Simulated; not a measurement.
The calculation used DFT PBE, scalar-relativistic, plane waves, PAW. Settings: cutoff 420 eV, Γ-centred meshes spaced at most about 0.3 Å⁻¹, and about 0.25 Å⁻¹ or finer for metals (2π included), Gaussian smearing. Spin is collinear in cells that carry moments; the others ran without spin or lost their moments.

All energies are static (0 K, no zero-point motion).

Two relaxed structures of FeSb:

A. (no moments)

```yaml
crystal:
  lattice:
    - [3.98239, 0.00000, 0.00000]
    - [-1.99119, 3.44885, 0.00000]
    - [0.00000, 0.00000, 4.99219]
  atoms:
    - { symbol: Fe, position: [0.00000, 0.00000, 0.00000] }
    - { symbol: Fe, position: [0.00000, 0.00000, 0.50000] }
    - { symbol: Sb, position: [0.33333, 0.66667, 0.25000] }
    - { symbol: Sb, position: [0.66667, 0.33333, 0.75000] }
```

B. (opposed moments near 1.7 μB on the magnetic atoms, averaged by element; signs in the order of the file + + 0 0 0 0 − −)

```yaml
crystal:
  lattice:
    - [5.04723, 0.00000, 0.00000]
    - [0.00000, 4.04784, 0.00000]
    - [0.00000, 0.00000, 6.93681]
  atoms:
    - { symbol: Fe, position: [0.00000, 0.00000, 0.00000] }
    - { symbol: Fe, position: [0.50000, 0.00000, 0.00000] }
    - { symbol: Sb, position: [0.75000, 0.00000, 0.33473] }
    - { symbol: Sb, position: [0.25000, 0.50000, 0.16527] }
    - { symbol: Sb, position: [0.75000, 0.50000, 0.83473] }
    - { symbol: Sb, position: [0.25000, 0.00000, 0.66527] }
    - { symbol: Fe, position: [0.00000, 0.50000, 0.50000] }
    - { symbol: Fe, position: [0.50000, 0.50000, 0.50000] }
```

Task: Which magnetic state is lower, and by how much?

Result: B is lower, by 93 meV/atom. The two are one arrangement of atoms in two magnetic states, so this is the energy between those states, with the strain that each brings. A has the nickel arsenide type, space group P6_3/mmc (No. 194), 17.1 Å³/atom and no gap on its mesh; B has space group Cmcm (No. 63), 17.7 Å³/atom and no gap. The lower one is the more open, so pressure narrows the difference. Both come from invented guesses.

Spin–orbit coupling, which can matter for Sb, is left out. The magnetic state reached may not be the lowest.
